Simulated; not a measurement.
Two free-standing sheets computed with an electronic-structure code: TiTe2 (2H monolayer, relaxed with r2SCAN, a = 3.767 Å); ZnS (honeycomb monolayer, relaxed with r2SCAN, a = 3.851 Å). Levels count from the vacuum; they are Kohn-Sham or hybrid levels of free sheets, without interface dipoles, strain from stacking or quasiparticle shifts. Computed values alone, no measurements; non-magnetic cells, some hypothetical.

```tsv
level	TiTe2 valence top (eV)	TiTe2 conduction bottom (eV)	ZnS valence top (eV)	ZnS conduction bottom (eV)
PBE	-5.40	-5.15	-5.99	-3.34
r2SCAN	-5.70	-5.14	-6.20	-2.99
HSE06	-5.97	-4.90	-6.64	-2.71
PBE0	-6.31	-4.57	-7.01	-2.38
```

Problem. Work out the band offsets of the pair with HSE06.

Solution. Valence offset: -5.97 − (-6.64) = 0.67 eV, with TiTe2 on top. Conduction offset: |-4.90 − (-2.71)| = 2.19 eV, with TiTe2 lower.

Problem. Which type of alignment is that, and where do carriers collect?

Solution. Type I: both edges of TiTe2 lie inside the gap of ZnS, so electrons and holes collect in TiTe2. All levels in the table give this type.

Problem. What is the lattice mismatch?

Solution. (3.851 − 3.767)/3.767 = +2.2 %, so a stack forms a moiré pattern or strains both layers.

Problem. Do the edges of ZnS straddle the water redox levels at pH 0, −4.44 and −5.67 eV?

Solution. The conduction bottom, -2.71 eV, lies 1.73 eV above H⁺/H₂, and the valence top, -6.64 eV, 0.97 eV below O₂/H₂O: yes, before overpotentials and solvation.

No spin-orbit coupling is included; it can move band edges with weight on the heavy atoms by tenths of an eV.

Where an edge lies off the special points, it is a point of the mesh or the k point where a search put PBE's edge or least direct gap, reused for the other functionals, whose own edges may lie a little apart; PBE's own value is read along its path and can be a few hundredths of an eV high.

The meshes of the hybrids are coarse, so their gaps aren't converged to the digits shown.

Time and hardware: 12 timed runs behind this (inputs of 2 to 3 atoms) took 5.5 to 45 s of wall time each (median 22 s), on 2 threads of AMD EPYC 7R13 (Zen 3), plus one NVIDIA H100 GPU for 8 of the runs. Of these: PBE band structure (2 runs), 5.5 to 13 s each on 2 threads; r2SCAN relaxation (2 runs), 11 to 23 s each on one NVIDIA H100 GPU, with 2 threads; PBE relaxation (2 runs), 7.6 to 40 s each on one NVIDIA H100 GPU, with 2 threads; HSE06 single point (2 runs), 30 to 45 s each on one NVIDIA H100 GPU, with 2 threads. Each time covers all that its run computed. The hosts were shared, so the times are rough. The program was a development build.
